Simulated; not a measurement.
A MoSe₂ bilayer, stacking AA', relaxed with r2SCAN+rVV10. In-plane lattice: a = 3.304 Å, b = 3.304 Å, γ = 120.0°; thickness between the outer nuclei 9.87 Å. Around Mo lie 6 Se at 2.53 Å; around Se lie 3 Mo at 2.53 Å.

```xyz
6
Lattice="3.3043 0.0000 0.0000 -1.6522 2.8616 0.0000 0.0000 0.0000 44.2954" Properties=species:S:1:pos:R:3 pbc="T T F"
Mo    0.0000    1.9078   10.7202
Se    1.6522    0.9539   12.3783
Se    1.6522    0.9539    9.0638
Mo    1.6522    0.9539   17.2798
Se    0.0000    1.9078   18.9362
Se    0.0000    1.9078   15.6217
```
Periodic in the plane only; c spans the vacuum.

5 runs of the program on this cell differ in the functional (and in the settings that go with it). Levels are in eV from each run's valence top; v1 is the last filled band, c1 the first empty one.

Run A, mean stress +1.6 N/m (compression positive):
```
point     v2     v1    c1    c2
    Γ  -0.60   0.00  2.78  2.78
    M  -0.96  -0.93  1.80  1.82
    K  -0.26  -0.18  1.35  1.35
```

Run B, mean stress +3.5 N/m (compression positive):
```
point     v2     v1    c1    c2
    Γ  -1.53  -0.68  7.34  7.35
    M  -1.87  -1.83  7.02  7.06
    K  -0.11   0.00  5.32  5.32
```

Run C, mean stress -6.5 N/m (compression positive):
```
point     v2     v1    c1    c2
    Γ  -0.62   0.00  2.64  2.64
    M  -0.90  -0.83  1.67  1.69
    K  -0.28  -0.19  1.24  1.24
```

Run D, mean stress -2.9 N/m (compression positive):
```
point     v2     v1    c1    c2
    Γ  -0.65   0.00  3.35  3.35
    M  -1.02  -0.97  2.30  2.32
    K  -0.22  -0.13  1.75  1.75
```

Run E, mean stress -3.0 N/m (compression positive):
```
point     v2     v1    c1    c2
    Γ  -0.68   0.00  4.05  4.05
    M  -1.04  -0.98  2.98  3.01
    K  -0.22  -0.12  2.41  2.41
```

Q: Match the runs to LDA, r2SCAN, HSE06, PBE0, Hartree-Fock.

A: A is r2SCAN, B is Hartree-Fock, C is LDA, D is HSE06, E is PBE0. In order of the gap: LDA 1.18, r2SCAN 1.35, HSE06 1.75, PBE0 2.41, Hartree-Fock 5.32 eV.

Values at 0 K without nuclear motion; spin polarisation is off, and the phase may be a hypothetical one.

The runs are scalar-relativistic, without spin-orbit coupling.

The program warns that its thresholds are loose for a hybrid's stress.

The meshes of the hybrids are coarse, so their gaps aren't converged to the digits shown.

For some runs the program warns that the potential is rough where the density is thin, which bears on empty states near the vacuum.

Run times: 8 timed runs behind this (inputs of 6 atoms) took 5 s to 2.8 min of wall time each (median 55 s), on 4 threads of Intel Xeon 6975P-C (Granite Rapids). For example: LDA single point, 5 s; PBE band structure, 5.6 s; r2SCAN single point, 9.7 s; r2SCAN+rVV10 relaxation, 80 s; PBE0 single point, 2.1 min; HSE06 single point, 2.1 min. Launch command: `dft run input.yaml --threads 4 --pin off --max-ram 5529MiB --backend cpu --events-out ev --progress --plain --runs-dir out`. This isn't a like-for-like benchmark. The hosts were shared with other jobs. The program was a development build.
